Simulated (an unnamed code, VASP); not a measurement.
## One calculation of MoS2, two programs

Contents of INCAR:

```
PREC     = Accurate       # precision mode
ENCUT    = 520            # plane-wave cutoff, eV
EDIFF    = 1E-6           # SCF threshold, eV
ISMEAR   = 0              # smearing method
SIGMA    = 0.05           # smearing width, eV
LREAL    = False          # projectors in reciprocal space
LASPH    = True           # aspherical terms in the spheres
NELM     = 100            # most SCF steps
ALGO     = Fast           # electronic algorithm
ISIF     = 2              # what is computed and relaxed
LWAVE    = False          # write WAVECAR
LCHARG   = False          # write CHGCAR
LDIPOL   = True         
IDIPOL   = 3            
DIPOL    = 0.5 0.5 0.389
GGA      = PE             # functional
IVDW     = 12             # dispersion correction
NBANDS   = 35             # bands
```

File KPOINTS:

```
regular mesh
0
Gamma
  9 9 1
```

Contents of POSCAR:

```
MoS2
1.0
    3.1540364383      0.0000000000      0.0000000000
   -1.5770182191      2.7314756800      0.0000000000
    0.0000000000      0.0000000000     23.7698264192
Mo S
2 4
Direct
    0.0000000000      0.0000000000      0.2552587679
    0.1666666667      0.3333333333      0.5234522792
    0.3333333333      0.6666666667      0.3212018916
    0.3333333333      0.6666666667      0.1893156442
    0.5000000000      1.0000000000      0.5893954029
    0.5000000000      1.0000000000      0.4575091554
```

Input for the unnamed code:

```yaml
crystal:
  lattice:
    - [3.1540364383, 0.0, 0.0]
    - [-1.5770182191, 2.73147568, 0.0]
    - [0.0, 0.0, 23.7698264192]
  atoms:
    - { symbol: Mo, position: [0.0, 0.0, 0.2552587679] }
    - { symbol: S, position: [0.3333333333, 0.6666666667, 0.3212018916] }
    - { symbol: S, position: [0.3333333333, 0.6666666667, 0.1893156442] }
    - { symbol: Mo, position: [0.1666666667, 0.3333333333, 0.5234522792] }
    - { symbol: S, position: [0.5, 1.0, 0.5893954029] }
    - { symbol: S, position: [0.5, 1.0, 0.4575091554] }
basis:
  ecutwfc: 420
kpoints:
  mp_grid: { grid: [9, 9, 1] }
hamiltonian:
  xc: pbe
  pseudopotentials: { kind: paw, paw: { folder: soft_1 } }
  dispersion: d3bj
scf:
  occupations: { method: gaussian, width: 0.05 }
output:
  forces: true
  eigenvalues: true
efield:
  axis: 3
  dipole_correction: true
  ramp_width: 0.04
```

Alike in both runs: task single point; functional PBE; dispersion D3(BJ); k mesh 9 × 9 × 1; occupations gaussian, width 0.05 eV; no spin polarisation.

```csv
,VASP,unnamed code
version,VASP 6.6.1,unnamed code
potentials or method,"VASP PAW PBE potentials, release 64 (Mo_sv, S)","scalar-relativistic, plane waves, PAW"
plane-wave cutoff (eV),520,420
valence electrons in the cell,52,52
```

The unnamed code gave:

| Property | Result |
| --- | --- |
| gap on the k mesh at the Fermi level (eV) | 1.42 |
| least direct gap on the mesh (eV) | 1.75 |
| rms of the force components (eV/Å) | 0.033 |

Problem. What did VASP give for the same quantities?

Solution. gap on the k mesh at the Fermi level (eV): 1.44; least direct gap on the mesh (eV): 1.76; rms of the force components (eV/Å): 0.036.

How long it took:

|  | unnamed code | VASP |
| --- | --- | --- |
| wall time | 23 s | not given |
| run on | 1 thread | 1 core |
| processor | Arm Neoverse V2 | AMD EPYC 7R43 (Zen 3) |
| launch command | `dft run input.yaml --threads 1 --pin off --max-ram 3072MiB --backend cpu --events-out ev --progress --plain --runs-dir out` | `mpirun -np 1 vasp_std > vasp.out` |

Each run was timed once on a shared host, so it is rough. A run may also have computed things that aren't shown. The unnamed code was a development build.
